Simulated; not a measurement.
**Band structure of HgTe**

```
Hg Te
1.0
     0.00000    3.07268    3.07268
     3.07268    0.00000    3.07268
     3.07268    3.07268    0.00000
Hg Te
1 1
Direct
  0.00000 0.00000 0.00000
  0.50000 0.50000 0.50000
```

Atom numbers follow the list: Hg1, Te2.

The conventional cell has a = 6.145 Å, b = 6.145 Å, c = 6.145 Å, α = 90.00°, β = 90.00°, γ = 90.00°. Around Hg (atom 1) lie 6 Te at 3.07 Å. Around Te (atom 2) lie 6 Hg at 3.07 Å.

The structure comes from a relaxation in the same program, started in the rocksalt type, and has space group Fm-3m. Whether it is a known phase or the ground state wasn't checked.

No spin–orbit coupling, which matters for the heavy atoms here.

Computed with DFT, r2SCAN, all-electron LAPW, scalar-relativistic.

The runs use a Γ-centred 12×12×12 k mesh, Fermi–Dirac smearing of 0.08 eV, basis error target 1 meV/atom, no spin polarisation.

Points in fractions of the reciprocal vectors of this cell: Γ (0, 0, 0), X (0.5, 0, 0.5), U (0.625, 0.25, 0.625), K (0.375, 0.375, 0.75), L (0.5, 0.5, 0.5), W (0.5, 0.25, 0.75). The path joins them by straight lines in the order Γ–X–U–K–Γ–L–W–X; legs that retrace an earlier one aren't tabulated. Energies are in eV from the Fermi level.

Task: Metal or insulator at this level of theory?

Result: No gap opens: metallic or semimetallic.

Task: Tabulate bands 25 to 32, counted from the lowest band of the run, along the path.

Result: 
| k (1/Å) | point | band 25 | band 26 | band 27 | band 28 | band 29 | band 30 | band 31 | band 32 |
| --- | --- | --- | --- | --- | --- | --- | --- | --- | --- |
| 0.00 | Γ | -6.87 | -6.87 | -0.75 | -0.75 | -0.75 | -0.70 | 8.15 | 8.15 |
| 0.20 |  | -6.86 | -6.86 | -2.13 | -0.88 | -0.88 | 1.07 | 6.38 | 7.22 |
| 0.41 |  | -6.82 | -6.82 | -3.01 | -1.25 | -1.25 | 1.85 | 5.19 | 6.34 |
| 0.61 |  | -6.76 | -6.76 | -3.48 | -1.72 | -1.72 | -0.01 | 5.73 | 7.12 |
| 0.82 |  | -6.68 | -6.57 | -3.84 | -2.12 | -2.12 | -1.89 | 5.37 | 9.12 |
| 1.02 | X | -6.65 | -6.04 | -4.22 | -2.62 | -2.27 | -2.27 | 5.25 | 9.63 |
| 1.09 |  | -6.65 | -6.05 | -4.20 | -3.01 | -2.23 | -1.87 | 5.30 | 9.49 |
| 1.17 |  | -6.66 | -6.07 | -4.12 | -3.49 | -2.13 | -1.34 | 5.42 | 9.12 |
| 1.24 |  | -6.66 | -6.13 | -4.01 | -3.93 | -1.95 | -0.81 | 5.61 | 8.61 |
| 1.31 |  | -6.67 | -6.20 | -4.30 | -3.85 | -1.73 | -0.30 | 5.82 | 8.04 |
| 1.38 | U | -6.68 | -6.31 | -4.58 | -3.66 | -1.45 | 0.18 | 5.96 | 7.44 |
| 1.51 |  | -6.68 | -6.36 | -4.70 | -3.41 | -1.73 | 0.86 | 5.76 | 6.92 |
| 1.63 |  | -6.67 | -6.38 | -4.77 | -2.98 | -2.29 | 1.72 | 4.98 | 7.09 |
| 1.76 |  | -6.67 | -6.38 | -4.77 | -2.98 | -2.29 | 1.72 | 4.98 | 7.09 |
| 1.88 |  | -6.68 | -6.36 | -4.70 | -3.41 | -1.73 | 0.86 | 5.76 | 6.92 |
| 2.01 | K | -6.68 | -6.31 | -4.58 | -3.66 | -1.45 | 0.18 | 5.96 | 7.44 |
| 2.23 |  | -6.72 | -6.60 | -4.87 | -2.94 | -0.50 | 1.50 | 5.42 | 5.80 |
| 2.44 |  | -6.77 | -6.70 | -4.56 | -2.13 | 0.19 | 2.72 | 4.37 | 4.94 |
| 2.66 |  | -6.82 | -6.78 | -3.74 | -1.39 | 0.04 | 2.51 | 4.85 | 5.51 |
| 2.88 |  | -6.86 | -6.85 | -2.40 | -0.91 | -0.50 | 1.02 | 6.64 | 6.96 |
| 3.09 | Γ | -6.87 | -6.87 | -0.75 | -0.75 | -0.75 | -0.70 | 8.15 | 8.15 |
| 3.27 |  | -6.86 | -6.86 | -2.16 | -0.67 | -0.67 | 0.66 | 6.87 | 7.41 |
| 3.45 |  | -6.83 | -6.83 | -3.52 | -0.45 | -0.45 | 1.84 | 5.61 | 6.30 |
| 3.63 |  | -6.78 | -6.78 | -4.64 | -0.15 | -0.15 | 2.63 | 4.64 | 5.30 |
| 3.80 |  | -6.74 | -6.74 | -5.37 | 0.12 | 0.12 | 3.00 | 4.04 | 4.59 |
| 3.98 | L | -6.72 | -6.72 | -5.60 | 0.24 | 0.24 | 3.09 | 3.86 | 4.32 |
| 4.12 |  | -6.72 | -6.72 | -5.56 | -0.30 | 0.02 | 2.86 | 3.50 | 4.67 |
| 4.27 |  | -6.71 | -6.70 | -5.42 | -1.30 | -0.69 | 2.18 | 4.01 | 5.74 |
| 4.41 |  | -6.69 | -6.57 | -5.12 | -2.26 | -1.69 | 1.94 | 4.47 | 6.93 |
| 4.56 |  | -6.67 | -6.32 | -4.65 | -2.98 | -2.69 | 1.87 | 4.92 | 7.29 |
| 4.70 | W | -6.65 | -6.19 | -4.26 | -3.26 | -3.26 | 1.86 | 5.14 | 7.19 |
| 4.81 |  | -6.65 | -6.18 | -4.20 | -3.56 | -2.97 | 1.38 | 5.68 | 6.54 |
| 4.91 |  | -6.65 | -6.14 | -4.02 | -3.82 | -2.70 | 0.42 | 6.00 | 6.80 |
| 5.01 |  | -6.65 | -6.10 | -4.03 | -3.68 | -2.47 | -0.61 | 5.60 | 8.06 |
| 5.11 |  | -6.65 | -6.05 | -4.17 | -3.16 | -2.32 | -1.57 | 5.34 | 9.15 |
| 5.21 | X | -6.65 | -6.04 | -4.22 | -2.62 | -2.27 | -2.27 | 5.25 | 9.63 |

Run time: the run behind this (2 atoms in its input) took 45 s of wall time on one thread (processor not recorded). The program was a development build.
